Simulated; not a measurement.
All numbers below come from DFT PBE, scalar-relativistic, plane waves, PAW. Cutoff 420 eV, Γ-centred 12×12×12 mesh (5-atom cell), Gaussian smearing of 0.10 eV, no spin polarisation.

Formation energies are uncorrected and count from the elements' standard states at the same level.

**Question.** Suggest a trial structure for a tetragonal metal that holds S and 1 more element, with a formation energy near −1.25 eV/atom and about 19 Å³ per atom, in a cell of 5 atoms. Its symmetry should be I4/mmm (No. 139).

**Answer.** Zr3S2, space group I4/mmm (No. 139). Around Zr on a site of symmetry 4mm lie 4 S at 2.63 Å, 1 S at 3.00 Å and 4 Zr at 3.19 Å; Zr on a site of symmetry 4/mmm is surrounded by 2 S at 2.69 Å and 8 Zr at 3.19 Å; S is surrounded by 5 Zr at 2.63–2.69 Å and 1 Zr at 3.00 Å.

```yaml
crystal:
  lattice:
    - [-1.78408, 1.78408, 7.64291]
    - [1.78408, -1.78408, 7.64291]
    - [1.78408, 1.78408, -7.64291]
  atoms:
    - { symbol: Zr, position: [0.62736, 0.62736, 0.00000] }
    - { symbol: Zr, position: [0.37264, 0.37264, 0.00000] }
    - { symbol: Zr, position: [0.00000, 0.00000, 0.00000] }
    - { symbol: S, position: [0.17619, 0.17619, 0.00000] }
    - { symbol: S, position: [0.82381, 0.82381, 0.00000] }
```

The volume per atom is 19.46 Å³, the density is 5.76 g/cm³ and the energy over the elements is −1.25 eV/atom. The gap on the 12×12×12 mesh of the 5-atom cell is 0 eV (a metal).

The structure comes from a proposed guess, relaxed at this level; another structure or a mixture of phases may lie lower. The answer needn't be unique; the calculation gave this one.

The reference form of S is held partly by dispersion forces, which this level lacks. A later test with randomly moved atoms came back to the same energy, though modes that don't fit the test's cell weren't probed.

Wall time of the runs with 5 atoms in the input, where recorded: PBE single point, 8.6 s; PBE cell relaxation (2 runs), 17 to 63 s each. They ran on one thread of Intel Xeon 6975P-C (Granite Rapids). Launch command: `dft run input.yaml --threads 1 --pin off --max-ram 2560MiB --backend cpu --events-out ev --progress --plain --runs-dir out`. Each time covers all that its run computed. The hosts were shared, so the times are rough. The program was a development build.
